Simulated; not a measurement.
A trial form of B6C

These are results of DFT PBE, scalar-relativistic, plane waves, PAW, not measurements. Cutoff 420 eV, Gaussian smearing, Γ-centred meshes. Cell and atoms relax first on a coarse mesh, the cell is then made exact in the group found at 0.06 to 0.08 Å, and last on a converged mesh; the steps can't lower the symmetry of their start. No spin polarisation.

The guess for B6C was made by a generator: random cell by space group and Wyckoff sites (I4mm, No. 107). The dimensions are guesses.

```cif
data_structure
_symmetry_space_group_name_H-M 'I4mm'
_symmetry_Int_Tables_number 107
_cell_length_a 4.5319
_cell_length_b 4.5319
_cell_length_c 5.8709
_cell_angle_alpha 90.000
_cell_angle_beta 90.000
_cell_angle_gamma 90.000
_cell_volume 120.58
loop_
_atom_site_label
_atom_site_type_symbol
_atom_site_symmetry_multiplicity
_atom_site_Wyckoff_symbol
_atom_site_fract_x
_atom_site_fract_y
_atom_site_fract_z
_atom_site_occupancy
B1 B 8 c 0.31064 0.31064 0.51243 1
B2 B 2 a 0.00000 0.00000 0.41427 1
B3 B 2 a 0.00000 0.00000 0.09805 1
C1 C 2 a 0.00000 0.00000 0.71285 1
```

Formation energies are uncorrected and refer to the elements' standard structures at the same level.

**Question.** Which structure results?

**Answer.** The symmetry stays I4mm (No. 107). The volume per atom shrinks by 13.3 %, from 8.6 to 7.5 Å³. The shortest distance goes from 1.31 Å (B–B) to 1.63 Å (B–C). Conventional cell: a = 4.223 Å, c = 5.861 Å. B on a site of symmetry m has 1 C at 1.63 Å and 4 B at 1.72–1.78 Å; around B on a site of symmetry 4mm lie 1 C at 1.64 Å, 4 B at 1.78 Å and 1 B at 1.91 Å; B on a second site of symmetry 4mm has 4 B at 1.73 Å and 1 B at 1.91 Å; C has 5 B at 1.63–1.64 Å.

```yaml
crystal:
  lattice:
    - [-2.11161, 2.11161, 2.93029]
    - [2.11161, -2.11161, 2.93029]
    - [2.11161, 2.11161, -2.93029]
  atoms:
    - { symbol: B, position: [0.75579, 0.75579, 0.59301] }
    - { symbol: B, position: [0.16278, 0.16278, 0.40699] }
    - { symbol: B, position: [0.75579, 0.16278, 0.00000] }
    - { symbol: B, position: [0.16278, 0.75579, 0.00000] }
    - { symbol: B, position: [0.49438, 0.49438, 0.00000] }
    - { symbol: B, position: [0.16851, 0.16851, 0.00000] }
    - { symbol: C, position: [0.77484, 0.77484, 0.00000] }
```

**Question.** How does it come out in energy, and is it a metal?

**Answer.** The energy over the elements is +0.610 eV/atom. The gap on the 12×12×12 mesh of the 7-atom cell is 0.19 eV.

A positive value: parting into the elements would lower its energy.

The last run used Gaussian smearing of 0.01 eV. Kohn–Sham gaps at this level usually fall short of measured ones. The reference form of C is held partly by dispersion forces, which this level lacks. Small gaps are read on the mesh alone, and bands can cross between its points. Symmetry constrained the relaxation, so the result can be a saddle point. Another cell of the same search, in P1, lies 240 meV/atom lower, so this cell isn't the stable form at this level.

Cost: 3 of the runs behind this (PBE cell relaxation; inputs of 7 atoms) needed 50 s to 5.6 min of wall time each, on one thread of Arm Neoverse N1. Launch command: `dft run input.yaml --threads 1 --pin off --max-ram 2560MiB --backend cpu --events-out ev --progress --plain --runs-dir out`. The hosts were shared, so the times are rough. The program was a development build.
